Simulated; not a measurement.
## SnS: relaxation of cell and atoms with LDA

SnS:

```
Sn S
1.0
     1.85431   -2.65031    0.00000
     1.85431    2.65031    0.00000
     0.00000    0.00000    5.19418
Sn S
1 1
Direct
  0.00000 0.00000 0.00000
  0.50000 0.50000 0.50000
```

The cell was built by a generator and needn't be a form met in nature.

```yaml
Program: an electronic-structure code
Task: relaxation of cell and atoms
Functional: LDA
Potentials_or_basis: built-in PAW
Cutoff: "420 eV (not typed: the program's choice for these potentials)"
k_mesh: 9 × 9 × 5
Occupations: fermi-dirac, width 0.05 eV
Spin: no spin polarisation
```

```
Relaxed volume                         : 20.57 Å³/atom
Relaxed cell                           : a = 3.439 Å, b = 3.439 Å, c = 3.514 Å, α = 90.00°, β = 90.00°, γ = 97.93°
Space group after relaxing (to 0.05 Å) : Cmmm (No. 65)
Energy gained by relaxing              : 588.6 meV/atom
Ionic steps                            : 18
Pressure after relaxing                : 0.0 GPa
Band gap on the k mesh                 : none (metal or under the smearing width)
```

Step by step:
```csv
step,energy change (eV),largest force (eV/Å),volume (Å³)
1,0.0000,0.0000,51.05
2,-0.2861,0.0000,46.55
3,-0.4641,0.0000,43.06
4,-0.5909,0.0000,41.02
5,-0.8041,0.0000,40.11
6,-0.9556,0.0000,39.66
7,-1.0753,0.0000,42.57
8,-1.1311,0.0000,43.58
9,-1.1381,0.0000,43.71
10,-1.1496,0.0000,43.22
11,-1.1664,0.0000,42.04
12,-1.1704,0.0000,41.52
13,-1.1710,0.0000,41.21
14,-1.1710,0.0000,41.23
15,-1.1764,0.0000,41.23
16,-1.1771,0.0000,41.18
17,-1.1772,0.0000,41.15
18,-1.1772,0.0000,41.15
```

Final structure:
```xyz
2
Lattice="2.2576 -2.5937 0.0000 2.2576 2.5937 0.0000 0.0000 0.0000 3.5135" Properties=species:S:1:pos:R:3 pbc="T T T"
Sn    0.0000    0.0000    0.0000
S     2.2576    0.0000    1.7568
```

Levels at points of the mesh, in eV from the Fermi level:
```csv
k point,band 8,band 9,band 10,band 11,band 12,band 13
"(0.00, 0.00, 0.00)",-2.81,-2.70,-1.58,4.21,4.62,5.91
```

It took 18 s on 2 threads of Intel(R) Xeon(R) 6975P-C (Granite Rapids), with other jobs on the host, peak memory 0.43 GiB.

Caveat: the volume moved by over 15 %; the plane-wave basis is chosen anew once the cell has moved, so the energies of steps on either side of that aren't comparable; the PAW data sets come from PBE, with cores solved anew for the run's functional, which leaves a small shift of forces and pressure.
